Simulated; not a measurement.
Level of theory: DFT PBE, scalar-relativistic, plane waves, PAW. Settings: cutoff 420 eV, Γ-centred meshes spaced at most about 0.3 Å⁻¹, and about 0.25 Å⁻¹ or finer for metals (2π included), Gaussian smearing. Collinear spin in cells that started with moments and kept them past the coarse steps, no spin elsewhere.

These are static total energies at zero pressure.

Two forms of TiW₂C₃ were relaxed alike.

1. (site moments Ti 0.3 μB)

```cif
data_structure
_symmetry_space_group_name_H-M 'P-6m2'
_symmetry_Int_Tables_number 187
_cell_length_a 2.9479
_cell_length_b 2.9479
_cell_length_c 8.4477
_cell_angle_alpha 90.000
_cell_angle_beta 90.000
_cell_angle_gamma 120.000
_cell_volume 63.57
loop_
_atom_site_label
_atom_site_type_symbol
_atom_site_symmetry_multiplicity
_atom_site_Wyckoff_symbol
_atom_site_fract_x
_atom_site_fract_y
_atom_site_fract_z
_atom_site_occupancy
Ti1 Ti 1 b 0.00000 0.00000 0.50000 1
W1 W 2 g 0.00000 0.00000 0.83119 1
C1 C 1 e 0.66667 0.33333 0.00000 1
C2 C 2 i 0.66667 0.33333 0.32815 1
```

2. (no spin)

```cif
data_structure
_symmetry_space_group_name_H-M 'P-62m'
_symmetry_Int_Tables_number 189
_cell_length_a 5.1072
_cell_length_b 5.1072
_cell_length_c 2.8154
_cell_angle_alpha 90.000
_cell_angle_beta 90.000
_cell_angle_gamma 120.000
_cell_volume 63.60
loop_
_atom_site_label
_atom_site_type_symbol
_atom_site_symmetry_multiplicity
_atom_site_Wyckoff_symbol
_atom_site_fract_x
_atom_site_fract_y
_atom_site_fract_z
_atom_site_occupancy
Ti1 Ti 1 a 0.00000 0.00000 0.00000 1
W1 W 2 c 0.66667 0.33333 0.00000 1
C1 C 3 g 0.00000 0.65754 0.50000 1
```

Task: Which placement of the atoms is lower in energy, and by how much?

Result: Cell 1 is lower, by 68 meV/atom. The two share one framework of sites and differ in which element sits where. Cell 1 has Ti and W ordered on tungsten carbide sites, space group P-6m2 (No. 187), 10.6 Å³/atom and no gap on its mesh; cell 2 has Ti and W ordered on tungsten carbide sites, space group P-62m (No. 189), 10.6 Å³/atom and no gap. Counting C atoms around Ti and W (those within 1.25 times the shortest such distance or 1.15 times the sum of covalent radii), cell 1 and cell 2 both have Ti 6, W 6. Their magnetic states differ too, which can make part of the margin. Both come from invented guesses. A third cell relaxed alike, in P-3m1, lies 33 meV/atom below the lower of the two.

These runs have no spin–orbit coupling, which can matter for W. The magnetic state reached may not be the lowest. Cells relaxed within their symmetry can be saddle points.

Timing: 3 of the runs behind this (PBE cell relaxation; inputs of 6 atoms) took 35 s to 1.8 min of wall time each, on one thread of Intel Xeon 6975P-C (Granite Rapids). Launch command: `dft run input.yaml --threads 1 --pin off --max-ram 2560MiB --backend cpu --events-out ev --progress --plain --runs-dir out`. The hosts were shared, and the program was a development build.
